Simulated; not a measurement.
SiSn₂ (ordering on diamond): the band gap by level of theory

All numbers come from a plane-wave code. Non-magnetic throughout. Whether this structure exists isn't addressed.

SiSn₂, ordered on the diamond lattice (P-3m1) with 6 atoms a cell, relaxed with r2SCAN. The symmetry is P-3m1 (No. 164, trigonal); conventional cell a = 4.377 Å, c = 10.831 Å, 29.95 Å³ an atom. Si has 1 Sn at 2.60 Å and 3 Si at 2.60 Å; Sn has 1 Si at 2.60 Å and 3 Sn at 2.76 Å; Sn has 4 Sn at 2.76–2.81 Å.

```cif
data_structure
_symmetry_space_group_name_H-M 'P-3m1'
_symmetry_Int_Tables_number 164
_cell_length_a 4.3770
_cell_length_b 4.3770
_cell_length_c 10.8308
_cell_angle_alpha 90.000
_cell_angle_beta 90.000
_cell_angle_gamma 120.000
_cell_volume 179.70
loop_
_atom_site_label
_atom_site_type_symbol
_atom_site_symmetry_multiplicity
_atom_site_Wyckoff_symbol
_atom_site_fract_x
_atom_site_fract_y
_atom_site_fract_z
_atom_site_occupancy
Si1 Si 2 d 0.66667 0.33333 0.52873 1
Sn1 Sn 2 d 0.33333 0.66667 0.23111 1
Sn2 Sn 2 c 0.00000 0.00000 0.87049 1
```

Relaxed lattice by functional, symmetry kept:
```
functional  k mesh  a (Å)   c (Å)  volume (Å³/atom)
       PBE   6×6×2  4.410  10.997             30.87
    r2SCAN   6×6×2  4.377  10.831             29.95
```

Band edges at fixed r2SCAN geometry:
```
  level  k mesh             gap (eV)  kind  edges  least direct gap (eV)       rough cost
    PBE   6×6×2  none (overlap 0.46)     –      –                      –   9 core-seconds
PBE+SOC   6×6×2  none (overlap 0.35)     –      –                      –  26 core-seconds
 r2SCAN   6×6×2  none (overlap 0.37)     –      –                      –   8 core-seconds
```
All runs use a smearing of 0.02 eV.
Wave cutoffs: 420 eV, 500 eV (r2SCAN).
Costs come from shared machines and give only the order; PBE's includes the band path. The runs had 4 threads of AMD EPYC 9R45 96-Core Processor (Zen 5), with other jobs on the host.

With r2SCAN the bands overlap by 0.37 eV (counted from 1, band 32 peaks at Γ and band 33 bottoms out at A): no gap. With PBE+SOC the bands overlap by 0.35 eV (counted from 1, band 64 peaks at Γ and band 65 bottoms out at L): no gap.

No level opens a gap, but no hybrid is among them, and semilocal functionals can close a real gap.

Only the levels marked +SOC include spin-orbit coupling.

Where bands overlap the cell is a metal at that level, and these k meshes limit energies, forces and stress. Overlaps of a few tenths of an eV in semilocal functionals can be an artefact that a hybrid or GW lifts.
